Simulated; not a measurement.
This guess for B₃As₄ is about to be relaxed.

```yaml
crystal:
  lattice:
    - [5.78799, 0.00000, 0.00000]
    - [-2.89399, 5.01254, 0.00000]
    - [0.00000, 0.00000, 5.06222]
  atoms:
    - { symbol: B, position: [0.90823, 0.09177, 0.83727] }
    - { symbol: B, position: [0.90823, 0.81647, 0.83727] }
    - { symbol: B, position: [0.18353, 0.09177, 0.83727] }
    - { symbol: As, position: [0.22688, 0.77312, 0.48725] }
    - { symbol: As, position: [0.22688, 0.45377, 0.48725] }
    - { symbol: As, position: [0.54623, 0.77312, 0.48725] }
    - { symbol: As, position: [0.66667, 0.33333, 0.48799] }
```

Method: DFT PBE, scalar-relativistic, plane waves, PAW. Cutoff 420 eV, Gaussian smearing, Γ-centred meshes. Cell and atoms relax first on a coarse mesh, the cell is then made exact in the group found at 0.06 to 0.08 Å, and last on a converged mesh; the steps can't lower the symmetry of their start. No spin polarisation.

A guess keeps its type if space group and coordination stay and the shape of the cell changes little (axis ratios within about 15 %, angles within 6°); the volume may change.

Question: Will the relaxed cell still be of the starting type?

Answer: It doesn't keep its type. The symmetry stays P3m1 (No. 156). The volume per atom shrinks by 10.6 %, from 21.0 to 18.8 Å³. The shortest distance goes from 1.59 Å (B–B) to 1.83 Å (B–B). The ratio c/a of the conventional cell changes by a factor of 1.21. Counting neighbours within 15 % of an atom's shortest distance, the start has As 2/9, B 2 and the end As 2/3, B 2. In detail, at the end around B lie 2 B at 1.83 Å and 3 As at 2.18 Å; As on a site of symmetry m has 2 B at 2.18 Å and 4 As at 2.61–2.62 Å; around As on a site of symmetry 3m lie 3 B at 2.18 Å.

```xyz
7
Lattice="5.2272 0.0000 0.0000 -2.6136 4.5269 0.0000 0.0000 0.0000 5.5511" Properties=species:S:1:pos:R:3 pbc="T T T"
B    -0.9154    3.5465    4.1362
B     0.0000    1.9609    4.1362
B     0.9154    3.5465    4.1362
As    1.3058    2.2641    2.4211
As    0.0000    4.5257    2.4211
As   -1.3058    2.2641    2.4211
As    0.0000    0.0000    5.0947
```

The last run used a 6×6×6 mesh for its 7-atom cell and Gaussian smearing of 0.10 eV. Weakly bound directions are ill-defined at this level, which has no dispersion term. An odd number of electrons in the primitive cell allows no gap without spin; a larger cell or a magnetic state could open one. The cell is a metal run without spin; a magnetic state may lie lower. Symmetry constrained the relaxation, so the result can be a saddle point. Another cell of the same search, in Cm, lies 0.30 eV/atom lower, so this cell isn't the stable form at this level.

In counts of neighbours, a slash parts the counts of unlike sites.

Timing: 4 of the runs behind this (PBE cell relaxation; inputs of 7 atoms) took 37 s to 4.2 min of wall time each, on one thread of Intel Xeon Platinum 8375C (Ice Lake). Launch command: `dft run input.yaml --threads 1 --pin off --max-ram 2560MiB --backend cpu --events-out ev --progress --plain --runs-dir out`. The hosts were shared, and the program was a development build.
